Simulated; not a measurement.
**Ba₃MgTa₂O₉ — quadrupolar parameters**

The cell is a computed structure from the Materials Project (it need not be an observed phase), its atoms then relaxed with PBE in this cell.

Space group P-3m1 (No. 164); a = 5.8434, c = 7.1787 Å, γ = 120.00°.

| site | Wyckoff | site symmetry | x | y | z |
| --- | --- | --- | --- | --- | --- |
| Ba1 | 2d | 3m. | 0.3333 | 0.6667 | 0.6647 |
| Ba2 | 1a | -3m. | 0.0000 | 0.0000 | 0.0000 |
| Mg | 1b | -3m. | 0.0000 | 0.0000 | 0.5000 |
| Ta | 2d | 3m. | 0.3333 | 0.6667 | 0.1770 |
| O7 | 6i | .m. | 0.8276 | 0.1724 | 0.6758 |
| O13 | 3e | .2/m. | 0.5000 | 0.0000 | 0.0000 |

One atom of each set is listed.

All values are calculated (DFT, r2SCAN, plane waves and PAW, scalar-relativistic, 500 eV cutoff, Γ-centred 5×5×3 k-points, Fermi–Dirac smearing 0.02 eV), not measured.

C_Q = eQV_zz/h, which is 24.18 MHz for Q = 1 b and V_zz = 10²¹ V/m²; η = (V_xx − V_yy)/V_zz.

Ba-137: I = 3/2, Q = 236.0 mb; ²⁵Mg: I = 5/2, Q = 199.4 mb; ¹⁸¹Ta: I = 7/2, Q = 3170 mb; ¹⁷O: I = 5/2, Q = -25.58 mb. Nuclear quadrupole moments: year-2017 set (Pyykkö).

| site | atoms | first shell | V_zz (10²¹ V/m²) | η | C_Q (MHz) |
| --- | --- | --- | --- | --- | --- |
| Ba1 | 2 | 12 O at 2.92–2.94 Å | 0.57 | 0.00 | 3.25 |
| Ba2 | 1 | 12 O at 2.91–2.92 Å | -0.59 | 0.00 | -3.39 |
| Mg | 1 | 6 O at 2.15 Å | -0.13 | 0.00 | -0.623 |
| Ta | 2 | 6 O at 1.94–2.11 Å | 3.25 | 0.00 | 249 |
| O7 | 6 | 1 Ta at 1.94 Å, 1 Mg at 2.15 Å, angle 177°; also 4 Ba at 2.91–2.94 Å | 0.77 | 0.09 | -0.476 |
| O13 | 3 | 2 Ta at 2.11 Å, angle 180°; also 4 Ba at 2.92–2.94 Å | 2.69 | 0.05 | -1.67 |

An axis of threefold or higher order runs through Ba1, Ba2, Mg and Ta, so V_zz lies along it and η is zero. At O13 V_zz points along the line of its two bonds (within 12°).

At this cell the principal stresses reach 5 GPa in size with r2SCAN, which can matter for small gradients. The largest force is 0.3 eV/Å, so the atoms aren't at the calculated equilibrium and relaxing them would move these values. Without spin–orbit coupling the gradients at and beside Ta can be off by some per cent, at some sites by more. With these PAW files V_zz is typically within 2 to 3 % of all-electron values, but misses above 10 % occur on Ta.

The run behind this (15 atoms in its input) took 36 s (wall time) on one thread of Arm Neoverse V2. Command: `dft run input.yaml --threads 1 --pin off --max-ram 2560MiB --backend cpu --events-out ev --progress --plain --runs-dir out`. The host was shared, so the time is rough. The program was a development build.
